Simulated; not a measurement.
BAs in the zincblende structure: a single-point calculation (r2SCAN). The cell was relaxed with r2SCAN and then strained (xy shear, engineering strain (angle) +5.67 %), with the atoms relaxed again with r2SCAN; k points keep the names of the unstrained zone.

```yaml
crystal:
  lattice:
    - [0.0678094466, 2.3918676038, 2.3918676038]
    - [2.3918676038, 0.0678094466, 2.3918676038]
    - [2.4596770503, 2.4596770503, -1.0e-10]
  atoms:
    - { symbol: B, position: [0.0022982925, 0.0022982925, -0.0022982925] }
    - { symbol: As, position: [0.2477017075, 0.2477017075, 0.2522982925] }
kpoints:
  mp_grid: { grid: [10, 10, 10] }
  band_path:
    path:
      - [0.0, 0.0, 0.0]
      - [-0.5, -0.5, 0.0]
      - [-0.375, -0.375, 0.25]
      - [-0.375, 0.0, 0.375]
      - [0.0, 0.0, 0.5]
      - [-0.5, -0.25, 0.25]
      - [0.0, 0.4, 0.4]
    npoints: 1
hamiltonian:
  xc: r2scan
scf:
  occupations: { method: fixed }
  n_extra_bands: 4
output:
  forces: true
  stress: true
  eigenvalues: true
```

Some lines of the output have been replaced by numbered gaps.
```
scf.n_extra_bands = 4 over 9 filled bands (N_el = 18.0): the run solves 13 bands
Functional definition: r2SCAN
Crystal: 2 atoms, lattice volume = 27.346 Å³
Basis set: ecut = 500 eV, 699 PW (Γ)
Symmetry: 4 space group operations
Space group: Imm2 (ITA 44)
k-points: 171 of 1000 (time reversal used)
SCF converged after 6 iterations
Free energy (F): -5021.298346 eV
[1]
--- Forces (eV/Å), atoms counted from 1 ---
  atom   1  B       0.00000      0.00000      0.00174
  atom   2  As      0.00000      0.00000    -0.00173
--- Stress (GPa, compression-positive) ---
[2]
--- Band table (eV; the first three rows and the last of 171) ---
[3]
```

The rows of the band table are 0: (0, 0, 0) = Γ, 1: (0, 0, 0.100), 2: (0, 0, 0.200), 170: (-1/2, -1/2, 0) = X.

**Question.** Give the withheld lines. They hold the Fermi energy and the band table, the stress.

**Answer.**
```
[1]
Fermi energy:    11.220512 eV
[2]
        0.604766      -8.963329       0.000000
       -8.963329       0.604766       0.000000
        0.000000       0.000000      -0.037028
  P = ⅓ Tr σ = 0.3908 GPa (3.908 kbar)
[3]
  k-point 0: bands = […, -25.5995, -25.5993, -5.1531, 10.7784, 10.9386, 11.2205, 13.9833, 14.1322, 14.8921, 16.3703]
  k-point 1: bands = […, -25.5994, -25.5993, -4.9891, 9.2693, 10.6019, 10.9228, 14.3597, 14.9049, 15.2702, 16.9398]
  k-point 2: bands = […, -25.5995, -25.5989, -4.5064, 6.7974, 10.0614, 10.3362, 14.6366, 15.5055, 15.9613, 18.6077]
  k-point 170: bands = […, -25.6057, -25.5929, -0.7348, 1.9460, 6.2661, 7.1523, 12.0362, 13.2948, 22.9829, 23.3263]
```
The trailing digits, and the zero of the energies, depend on the potentials and thresholds.

Spin-unpolarised throughout; all numbers are computed.

Spin-orbit coupling is left out.

Timing: the r2SCAN single point behind this (2 atoms in its input) took 5 s of wall time on 4 threads (processor not recorded). The program was a development build.
